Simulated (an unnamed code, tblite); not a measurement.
## A script for Al₃InN₄ (GFN2-xTB)

These are simulated results from tblite 0.8.0, not measurements. The cell was built from a prototype and was relaxed with r2SCAN in plane waves (unnamed code). It may be hypothetical. All runs are without spin polarisation.

The symmetry is Pmm2 (No. 25, orthorhombic); conventional cell a = 3.183 Å, b = 6.429 Å, c = 4.512 Å, 11.54 Å³ an atom. Al has 4 N at 1.89–1.93 Å; N has 3 Al at 1.88–1.90 Å and 1 In at 2.14 Å; Al has 4 N at 1.88–1.93 Å; N has 4 Al at 1.93 Å; In has 4 N at 2.12–2.14 Å; N has 2 Al at 1.89 Å and 2 In at 2.12 Å.

tblite solves periodic systems at the zone centre alone, so the script builds a cluster of 3×2×2 conventional cells (96 atoms), which folds in a coarse mesh of k points.

The script, run.py:

```python
import json
from ase import Atoms
from ase.build import make_supercell
from ase.units import Bohr, GPa, Hartree
from tblite.interface import Calculator

atoms = Atoms(['Al', 'N', 'Al', 'N', 'Al', 'N', 'In', 'N'],
              cell=[[3.18309904, 0.0, 0.0], [0.0, 6.42908059, 0.0], [0.0, 0.0, 4.51178922]],
              scaled_positions=[[0.0, 0.761896226, -0.000499761], [0.5, 0.774667657, 0.230675125], [0.5, 0.0, 0.496329743], [0.0, 0.0, 0.737808007], [0.0, 0.238103774, -0.000499761], [0.5, 0.225332343, 0.230675125], [0.5, 0.5, 0.496735917], [0.0, 0.5, 0.808775605]],
              pbc=True)
cluster = make_supercell(atoms, [[3, 0, 0], [0, 2, 0], [0, 0, 2]])
calc = Calculator('GFN2-xTB', cluster.numbers, cluster.positions / Bohr, lattice=cluster.cell[:] / Bohr, periodic=cluster.pbc)
calc.set('temperature', 0.02 / Hartree)
calc.set('max-iter', 150)
res = calc.singlepoint()
levels = res.get('orbital-energies') * Hartree
nv = round(res.get('orbital-occupations').sum() / 2)
cells = len(cluster) // len(atoms)
out = {'energy_per_cell': res.get('energy') * Hartree / cells, 'homo': levels[nv - 1], 'lumo': levels[nv],
       'stress': (-res.get('virial') * Hartree / cluster.get_volume() / GPa).tolist(), 'charges': res.get('charges')[:len(atoms)].tolist(), 'electrons': 2 * nv / cells}
json.dump(out, open('results.json', 'w'))
for key, value in out.items():
    print(key, value)
```

Command: `python run.py`.

The log:

```
------------------------------------------------------------
  cycle        total energy    energy error   density error
------------------------------------------------------------
      1     -182.4943944303  -1.8376352E+02   4.8623862E-01
      2     -193.1995710449  -1.0705177E+01   4.3161656E-01
      3     -197.3168399572  -4.1172689E+00   3.2114790E-01
      4     -197.8280167392  -5.1117678E-01   1.7177631E-01
      5     -197.7103739709   1.1764277E-01   2.4786807E-01
      6     -197.5306196976   1.7975427E-01   2.1938211E-01
      7     -197.7387940993  -2.0817440E-01   1.7896229E-01
      8     -197.9909380604  -2.5214396E-01   6.8286996E-02
      9     -198.0469585521  -5.6020492E-02   1.6838136E-02
     10     -198.0541833921  -7.2248400E-03   1.3682579E-02
     11     -198.0521194577   2.0639344E-03   1.4535870E-02
     12     -198.0515786953   5.4076236E-04   1.1247413E-02
     13     -198.0542728079  -2.6941126E-03   3.7360052E-03
     14     -198.0545891359  -3.1632806E-04   2.3471597E-03
     15     -198.0546548215  -6.5685592E-05   1.3618090E-03
     16     -198.0546647048  -9.8832578E-06   7.3517044E-04
     17     -198.0546641266   5.7816459E-07   4.3592995E-04
     18     -198.0546695016  -5.3750074E-06   3.4207510E-04
     19     -198.0546698138  -3.1214159E-07   4.1096000E-04
     20     -198.0546680935   1.7202585E-06   4.5832099E-04
     21     -198.0546685393  -4.4576041E-07   3.6432202E-04
     22     -198.0546665433   1.9960215E-06   3.2414944E-04
     23     -198.0546698449  -3.3016040E-06   1.5727877E-04
     24     -198.0546709473  -1.1024457E-06   1.0151037E-04
     25     -198.0546711067  -1.5935385E-07   8.0449086E-05
     26     -198.0546711097  -3.0216540E-09   8.7903639E-05
     27     -198.0546710966   1.3099793E-08   8.6767110E-05
     28     -198.0546711108  -1.4168677E-08   7.6183364E-05
     29     -198.0546708969   2.1387936E-07   8.0665198E-05
     30     -198.0546710647  -1.6780021E-07   5.3094340E-05
     31     -198.0546711439  -7.9277783E-08   2.9561169E-05
     32     -198.0546711523  -8.3658165E-09   2.4794648E-05
     33     -198.0546711652  -1.2862074E-08   1.7666069E-05
------------------------------------------------------------

energy_per_cell -449.11184258372845
homo -12.560360095893529
lumo -10.64065514262742
stress [[-7.450778176652545, -5.828589209299002e-06, 6.3275748356673456e-06], [-5.828589209413725e-06, -8.034809819388887, 1.138628487776575e-05], [6.327574835806838e-06, 1.138628487789329e-05, -8.29439189778084]]
charges [0.48599736346481115, -0.3155393611362589, 0.45620312387182005, -0.32999239607588726, 0.4859906404873693, -0.3155403407541262, -0.1681810624222445, -0.2990329742713418]
electrons 32.0
```

The cycle table is in hartree for the whole cluster, and the lines after it are in eV (the energy for one cell). The printed stress is in GPa and positive in compression, and the pressure is its mean diagonal.

GFN2-xTB gives a gap of 1.92 eV. On the same cell, plane-wave PBE (unnamed code, 8×4×6 k points and the special points) gives a gap of 1.99 eV and r2SCAN a gap of 2.44 eV; on shared hosts these took about 16 and 35 core-seconds on the 8-atom cell. Semilocal gaps usually lie below measured ones. xTB was fitted to molecules, so gaps, charges and pressures of solids can be far off, and the gap also depends on the size of the cluster.

The same script was run on cells scaled at fixed shape and fractional coordinates:

```json
{"volume (Å³/atom)": "10.16", "energy (meV/atom)": "11.7", "pressure (GPa, positive in compression)": "13.57", "gap (eV)": "2.44"}
{"volume (Å³/atom)": "10.85", "energy (meV/atom)": "-17.2", "pressure (GPa, positive in compression)": "0.63", "gap (eV)": "2.17"}
{"volume (Å³/atom)": "11.54", "energy (meV/atom)": "0.0", "pressure (GPa, positive in compression)": "-7.93", "gap (eV)": "1.92"}
{"volume (Å³/atom)": "12.23", "energy (meV/atom)": "48.0", "pressure (GPa, positive in compression)": "-13.87", "gap (eV)": "1.70"}
{"volume (Å³/atom)": "12.93", "energy (meV/atom)": "117.4", "pressure (GPa, positive in compression)": "-17.96", "gap (eV)": "1.50"}
```

A Birch-Murnaghan fit puts the minimum at 10.89 Å³/atom, 5.6 % below the given cell, with a bulk modulus of 160 GPa at fixed shape.

xTB was fitted mostly to molecules, and a small cluster samples few k points, so gaps, pressures and kinks along a curve can be far from a solid's.

The runs are scalar-relativistic, without spin-orbit coupling.
